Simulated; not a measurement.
The calculation used an electronic-structure code, DFT PBE, scalar-relativistic, plane waves, PAW. All cells share a 420 eV cutoff and Γ-centred k meshes spaced about 0.3 Å⁻¹ or finer (0.25 for metals, 2π included). These runs have no spin polarisation.

This relaxed Hg₃PdBr₃Cl₂ cell comes from a structure search over trial cells.

```yaml
crystal:
  lattice:
    - [5.41557, 0.00000, 0.00000]
    - [0.00000, 5.41557, 0.00000]
    - [0.00000, 0.00000, 10.42216]
  atoms:
    - { symbol: Hg, position: [0.00000, 0.50000, 0.00000] }
    - { symbol: Hg, position: [0.50000, 0.00000, 0.00000] }
    - { symbol: Hg, position: [0.50000, 0.50000, 0.50000] }
    - { symbol: Pd, position: [0.00000, 0.00000, 0.00000] }
    - { symbol: Br, position: [0.00000, 0.00000, 0.23783] }
    - { symbol: Br, position: [0.00000, 0.00000, 0.76217] }
    - { symbol: Br, position: [0.00000, 0.00000, 0.50000] }
    - { symbol: Cl, position: [0.50000, 0.50000, 0.71987] }
    - { symbol: Cl, position: [0.50000, 0.50000, 0.28013] }
```

Wave vectors count in units of this cell's reciprocal vectors.

Question: Is it a true minimum?

Answer: No. The phonons at Γ go imaginary, to 73i cm⁻¹ at q = (0.00, 0.00, 0.00). (Phonon run: 6×6×4 k mesh, Gaussian smearing of 0.10 eV.) With atoms moved at random and symmetry off, it falls by 15 meV/atom into Pmm2 (No. 25). Conventional cell: a = 5.437 Å, b = 10.222 Å, c = 5.475 Å. Hg on its first site is surrounded by 2 Pd at 2.72–2.75 Å; Pd has 2 Br at 2.46 Å and 4 Hg at 2.72–2.75 Å; Br on a site of symmetry m has 1 Pd at 2.46 Å and 1 Br at 2.77 Å; Cl has 1 Hg at 2.31 Å; 3 more sites not described.

```
Hg Pd Br Cl
1.0
     5.43660    0.00000    0.00000
     0.00000   10.22203    0.00000
     0.00000    0.00000    5.47507
Hg Pd Br Cl
3 1 3 2
Direct
  0.00000 0.50000 0.47679
  0.50000 0.50000 0.95683
  0.50000 0.00000 0.55332
  0.00000 0.50000 0.97417
  0.00000 0.26219 0.03724
  0.00000 0.73781 0.03724
  0.00000 0.00000 0.90896
  0.50000 0.77469 0.52741
  0.50000 0.22531 0.52741
```

Spin–orbit coupling, which can matter for Hg, is left out. An odd number of electrons in the primitive cell allows no gap without spin; a larger cell or a magnetic state could open one. Phonons of metals hang on the k mesh and the smearing.

Wall time of the runs, where recorded: PBE cell relaxation (2 runs, 9 atoms), 3.1 to 4 min each on 1 to 4 threads; PBE phonon run, 8.3 min on 3 threads. They ran on Arm Neoverse V2. Launch command of the longest: `dft run input.yaml --threads 3 --pin off --max-ram 7680MiB --backend cpu --events-out ev --progress --plain --runs-dir out`. This isn't a like-for-like benchmark. The hosts were shared, and the program was a development build.
